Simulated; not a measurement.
Computed with an electronic-structure code, DFT PBE, scalar-relativistic, plane waves, PAW. All cells share a 420 eV cutoff and Γ-centred k meshes spaced at most about 0.3 Å⁻¹ (about 0.25 or finer for metals, 2π included). No spin polarisation in the final relaxations.

These are static total energies at zero pressure. All come from trial cells, and lower structures may exist.

Question: Order these relaxed structures of Ca2Se by energy, lowest first, with the energy over the lowest of them.
A.

```
CELL_PARAMETERS angstrom
4.11121 0.00000 0.00000
-2.05560 3.56041 0.00000
0.00000 0.00000 6.78643
ATOMIC_POSITIONS crystal
Ca 0.66667 0.33333 0.73999
Ca 0.33333 0.66667 0.26001
Se 0.00000 0.00000 0.00000
```

B.

```
CELL_PARAMETERS angstrom
2.03236 1.17338 6.89624
-2.03236 1.17338 6.89624
0.00000 -2.34677 6.89624
ATOMIC_POSITIONS crystal
Ca 0.42192 0.42192 0.42192
Ca 0.24415 0.24415 0.24415
Se 0.00035 0.00035 0.00035
```

C.

```
CELL_PARAMETERS angstrom
-3.50378 3.50378 3.66282
3.50378 -3.50378 3.66282
3.50378 3.50378 -3.66282
ATOMIC_POSITIONS crystal
Ca 0.19123 0.69123 0.88246
Ca 0.69123 0.80877 0.50000
Ca 0.80877 0.30877 0.11754
Ca 0.30877 0.19123 0.50000
Se 0.75000 0.75000 0.00000
Se 0.25000 0.25000 0.00000
```

D.

```
CELL_PARAMETERS angstrom
7.03608 0.00000 0.00000
0.00000 7.03608 0.00000
0.00000 0.00000 4.12940
ATOMIC_POSITIONS crystal
Ca 0.28923 0.28923 0.00000
Ca 0.21077 0.78923 0.50000
Ca 0.71077 0.71077 0.00000
Ca 0.78923 0.21077 0.50000
Se 0.00000 0.00000 0.00000
Se 0.50000 0.50000 0.50000
```

Answer: A (0 meV/atom), B (41 meV/atom), D (113 meV/atom), C (164 meV/atom). Forms: A anti-cadmium iodide type, P-3m1; B anti-3R molybdenite type, R3m; D anti-rutile type, P4_2/mnm; C I4/mcm. Counting Se atoms around Ca (those within 1.25 times the shortest such distance or 1.15 times the sum of covalent radii): A has Ca 3; B has Ca 3; D has Ca 3; C has Ca 4.

Cells relaxed within their symmetry can be saddle points. Some types were kept out of the candidates beforehand, so the set may lack a known form.

Cost: 4 of the runs behind this (PBE cell relaxation; inputs of 3 to 6 atoms) took 50 s to 2.1 min of wall time each, on one thread of Intel Xeon Platinum 8488C (Sapphire Rapids). Launch command: `dft run input.yaml --threads 1 --pin off --max-ram 2560MiB --backend cpu --events-out ev --progress --plain --runs-dir out`. The hosts were shared, so the times are rough. The program was a development build.
